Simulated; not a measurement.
## NaCeSe₂, settings compared

The input file (plane waves):

```yaml
crystal:
  lattice:
    - [2.032638, 3.52063, 0.0]
    - [-2.032638, 3.52063, 0.0]
    - [0.0, -2.347086, 7.287644]
  atoms:
    - { symbol: Ce, position: [0.5, 0.5, 0.5] }
    - { symbol: Se, position: [0.2334, 0.2334, 0.7002] }
    - { symbol: Se, position: [0.7666, 0.7666, 0.2998] }
    - { symbol: Na, position: [0.0, 0.0, 0.0] }
  symmetry: { tolerance: 0.0003 }
kpoints:
  mp_grid: { grid: [5, 5, 5], shift: [0, 0, 0] }
magnetization:
  spin_polarized: false
scf:
  occupations: { method: fermi_dirac }
hamiltonian:
  pseudopotentials: { kind: paw }
  xc: pbe
basis:
  ecutwfc: 420
output:
  forces: true
  stress: true
  eigenvalues: true
```

The command:

```bash
dft run input.yaml --threads 1 --pin off --max-ram 2560MiB --backend cpu --events-out ev --progress --plain --runs-dir out
```

Origin of the cell: a known structure type with other elements, at an estimated volume, so it need not be a known compound.

The smearing width isn't typed, so it takes its default of 0.1 eV.

Output of this run (shortened):

```
SCF iter   1: F=—  HF=-19005.887847 eV  Δρ=3.67e-3  dr2=1.50e-2
SCF iter   2: F=—  HF=-19005.889161 eV  Δρ=9.52e-4  dr2=1.21e-3
SCF iter   3: F=—  HF=-19005.889398 eV  Δρ=1.07e-3  dr2=7.10e-4
SCF iter   4: F=—  HF=-19005.889036 eV  Δρ=3.88e-4  dr2=1.12e-4
SCF iter   5: F=—  HF=-19005.889005 eV  Δρ=1.16e-4  dr2=1.90e-5
SCF iter   6: F=—  HF=-19005.888994 eV  Δρ=5.41e-5  dr2=3.38e-6
SCF iter   7: F=—  HF=-19005.888995 eV  Δρ=1.36e-5  dr2=4.95e-7
SCF iter   8: F=-19005.888994 eV  HF=-19005.888994 eV  Δρ=3.20e-6  dr2=9.84e-9
SCF 1 converged in 8 iterations: F = -19005.888994 eV  dr2 = 9.84e-9
SCF converged after 8 iterations
Free energy (F): -19005.888994 eV
Harris-Foulkes:  -19005.888994 eV  (|F-HF|=3.71e-10)
Internal energy: -19005.634665 eV  (E = F + TS)
E sigma→0 (E₀):  -19005.761830 eV
Entropy (-TS):   -0.254329 eV (-63.582 meV/atom)
Fermi energy:    9.631765 eV
--- Per-component energies (eV) ---
  E_band       = -985.982258
  E_kinetic    = 740.060958
  E_local      = -7134.691208  (includes V_loc(G=0)·N_el)
  E_nonlocal   = -1119.795572
  E_hartree    = 3296.168530
  E_xc         = -476.173644
  E_vxc        = -501.504710  (∫ρ·V_xc dr)
  E_paw        = -9562.499994  (= ΣΔE_a)
  E_vpaw       = 437.613987  (= ΣTr[D̂ρ^β])
  E_aug_tail   = -0.001220  (compensation charges beyond the density's cutoff)
  E_ewald      = -4748.702516
  E_smearing   = -0.254329  (= −TS)
  Σ components = -19005.888994   (vs F -19005.888994, Δ=0.00e0)
--- Forces (eV/Å), atoms counted from 1 ---
  atom   1  Ce     0.000000     0.000000     0.000000
  atom   2  Se     0.000000     0.000000     2.197648
  atom   3  Se     0.000000    -0.000000    -2.197648
  atom   4  Na     0.000000    -0.000000     0.000000
  max |Σ_I F_I| component: 0.0 eV/Å
--- Stress (GPa, compression-positive) ---
       11.269375       0.000000       0.000000
        0.000000      11.269375      -0.000000
       -0.000000      -0.000000       6.025906
  P = ⅓ Tr σ = 9.5216 GPa (95.216 kbar)
```

The same input was run again with these changes:

1. `crystal.symmetry` { tolerance: 0.0003 } → { detect: false }; `hamiltonian.pseudopotentials` { kind: paw } → { kind: paw, source: jth }
2. `scf.occupations.method` fermi_dirac → tetrahedron; `crystal.symmetry` { tolerance: 0.0003 } → { detect: false }; `scf.convergence.dr2_threshold` default → 0.0001
3. `scf.eigensolver.kind` default → davidson
4. `kpoints.mp_grid.grid` [5, 5, 5] → [1, 1, 1]; `scf.max_iter` default → 50

```json
{"run": "base", "end": "converged", "SCF iterations": "8", "P (GPa)": "9.52", "max force component (eV/Å)": "2.198", "moment (μB)": "–", "ΔE(σ→0) (meV/atom)": "0"}
{"run": "1", "end": "converged", "SCF iterations": "11", "P (GPa)": "10.02", "max force component (eV/Å)": "2.275", "moment (μB)": "–", "ΔE(σ→0) (meV/atom)": "–"}
{"run": "2", "end": "converged", "SCF iterations": "11", "P (GPa)": "8.97", "max force component (eV/Å)": "2.134", "moment (μB)": "–", "ΔE(σ→0) (meV/atom)": "7.21"}
{"run": "3", "end": "converged", "SCF iterations": "8", "P (GPa)": "9.52", "max force component (eV/Å)": "2.198", "moment (μB)": "–", "ΔE(σ→0) (meV/atom)": "0.00"}
{"run": "4", "end": "converged", "SCF iterations": "13", "P (GPa)": "11.27", "max force component (eV/Å)": "3.543", "moment (μB)": "–", "ΔE(σ→0) (meV/atom)": "626.29"}
```

Energies are compared only where functional, datasets, charge and starting cell are the same.

Not properties of the system: run 2 (too coarse or loose: `scf.convergence.dr2_threshold` = 0.0001), run 4 (one k-point for a small cell).

Caveats of the base run: f shells without a U or exact exchange are poorly placed; no spin polarisation, so a magnetic state may lie lower; no spin-orbit coupling, though heavy elements are present; the k mesh is coarse if the cell is a metal.

Run 1: the cutoff lies below the datasets' advice.
Run 2: forces and stress under tetrahedra may miss the slope of the energy; the SCF threshold is loose for forces.

Time of the base run: 4.8 s on 1 thread of Arm Neoverse V1, with other jobs on the host, peak memory 0.4 GiB, from the program's own first density.
